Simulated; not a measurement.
**Formation energy of ThSi (rocksalt structure)**

Method: PBEsol, scalar-relativistic; no spin polarisation; PAW, 420 eV, 10×10×10 k-mesh, Gaussian smearing of 0.05 eV. The datasets are the program's generated set soft_2.

The start was a prototype's sites filled with these elements. The Crystallography Open Database lists the compound in space group Pnma, so this is a trial structure.

It takes space group Fm-3m (No. 225, cubic). The conventional cell has a = 5.967 Å, b = 5.967 Å, c = 5.967 Å, α = 90.00°, β = 90.00°, γ = 90.00°. Th (site symmetry m-3m) has 6 Si at 2.98 Å as nearest neighbours. Around Si (site symmetry m-3m) lie 6 Th at 2.98 Å. (Neighbours are counted to 15 % beyond the shortest distance.)

The elements were computed in their standard states with the same datasets, cutoff and functional (metals past bismuth relaxed, though not below 94.5 % of their measured volumes, the rest of the way estimated from pressure and bulk modulus). Absolute energies hang on the potentials; compare differences alone.

Energy of the relaxed cell (2 atoms, smearing extrapolated to zero): -13678.806 eV. Elements, in eV/atom: Th -13056.138, Si -621.493.

What is the formation energy?

[-13678.806 − (1 × -13056.138 + 1 × -621.493)] / 2 = -0.59 eV/atom, or -57 kJ per mole of atoms.

The value is for 0 K, without zero-point energy. A negative value shows stability against the elements alone, not against other compounds or structures.

Spin–orbit coupling, which matters for such heavy elements, is left out.

Run times: 5 of the runs behind this (PBEsol single point; inputs of 2 atoms) took 0.61 to 1.5 s of wall time each (median 0.62 s), on 4 threads (processor not recorded). The program was a development build.
